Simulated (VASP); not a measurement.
# ZnAu: convergence, energy along a vibration (SMASS = -2)

ZnAu, atoms displaced along the mode, 2 atoms in the cell. PBE, energy along a line of displacements; PAW potentials Au, Zn (PBE set). VASP 6.6.1.

Wanted: harmonic frequency within 1 %.

Mode: optical mode at Gamma along x.

POSCAR:
```
ZnAu
1.0
    3.1470000000      0.0000000000      0.0000000000
    0.0000000000      3.1470000000      0.0000000000
    0.0000000000      0.0000000000      3.1470000000
Au Zn
1 1
Direct
   -0.0063352356      0.0000000000      0.0000000000
    0.5190858003      0.5000000000      0.5000000000

    0.0049842466   0.0000000000   0.0000000000
   -0.0150157534   0.0000000000   0.0000000000
```

The series start from k mesh: 6 × 6 × 6; Cutoff (eV): 360; Step along the mode (Å): 0.02; Electronic threshold (eV): 1e-7; Smearing width (eV): 0.15; Precision and projection: Accurate, reciprocal space. Each series keeps the choices made before it, and each single choice may use up half of a tolerance.

## k mesh

| k mesh | Harmonic frequency (THz) |
|---|---|
| 3 × 3 × 3 | 4.568 |
| 4 × 4 × 4 | 4.219 |
| 5 × 5 × 5 | 4.403 |
| 6 × 6 × 6 | 4.338 |
| 8 × 8 × 8 | 4.408 |
| 10 × 10 × 10 | 4.335 |
| 12 × 12 × 12 (reference) | 4.37 |

Chosen: 12 × 12 × 12; the next looser run is off by more than half of the tolerance, so convergence isn't shown beyond this value.

## Cutoff (eV)

| Cutoff (eV) | Harmonic frequency (THz) | Time (s) |
|---|---|---|
| 200 | 4.066 | 95 |
| 240 | 4.139 | 94 |
| 280 | 4.293 | 190 |
| 320 | 4.292 | 202 |
| 360 | 4.37 | 243 |
| 420 (reference) | 4.36 | 273 |

Chosen: 360, the loosest value from which every tighter one stays within half of the tolerance.

## Electronic threshold (eV)

| Electronic threshold (eV) | Harmonic frequency (THz) |
|---|---|
| 0.001 | 4.368 |
| 0.0001 | 4.369 |
| 1e-5 | 4.37 |
| 1e-6 | 4.37 |
| 1e-7 | 4.37 |
| 1e-8 (reference) | 4.37 |

Chosen: 0.001.

## Smearing width (eV)

| Smearing width (eV) | Harmonic frequency (THz) |
|---|---|
| 0.4 | 4.368 |
| 0.3 | 4.37 |
| 0.2 | 4.369 |
| 0.15 | 4.368 |
| 0.1 (reference) | 4.368 |

Chosen: 0.4.

These runs use the 12 × 12 × 12 mesh, and narrower widths need denser meshes.

## Precision and projection

| Precision and projection | Harmonic frequency (THz) | Time (s) |
|---|---|---|
| Accurate, reciprocal space | 4.368 | 188 |
| Normal, reciprocal space | 4.2 | 93 |
| Normal, Auto | 4.176 | 140 |

Chosen: Accurate, reciprocal space; no other choice that stays within half of the tolerance saves 30 % of the time.

## All choices together

| Input | Harmonic frequency (THz) |
|---|---|
| defaults on a coarse mesh (naive) | 4.547 |
| chosen settings | 4.368 |
| reference settings throughout | 4.376 |

The chosen settings stay within the tolerance of the reference run, but the reference itself isn't shown to be converged in: k mesh.

## The input

INCAR:
```
SYSTEM = ZnAu
ALGO     = Normal         ! electronic algorithm
EDIFF    = 0.001          ! SCF threshold, eV
ENCUT    = 360            ! plane-wave cutoff, eV
GGA      = PE             ! functional
IBRION   = 0              ! ionic algorithm
ISMEAR   = 1              ! smearing method
ISYM     = 0            
KPAR     = 2            
LASPH    = .True.         ! aspherical terms in the spheres
LCHARG   = .False.        ! write CHGCAR
LREAL    = .False.        ! projectors in reciprocal space
LWAVE    = .False.        ! write WAVECAR
NELMIN   = 4            
NSW      = 9              ! ionic steps
POTIM    = 1              ! step
PREC     = Accurate       ! precision mode
SIGMA    = 0.4            ! smearing width, eV
SMASS    = -2            
```

KPOINTS:
```
Automatic mesh
0
Gamma
  12 12 12
  0 0 0
```

Commands:
```
cat potpaw_PBE.64/Au/POTCAR potpaw_PBE.64/Zn/POTCAR > POTCAR
mpirun -np 2 vasp_std > vasp.out
```

Limits: NELMIN = 4 forces that many electronic steps, so a loose EDIFF looks better here than it is.

The chosen input took VASP 6.6.1 188 s on 2 cores (Intel Xeon Platinum 8259CL @ 2.50GHz (Skylake/Cascade Lake)), a shared host.
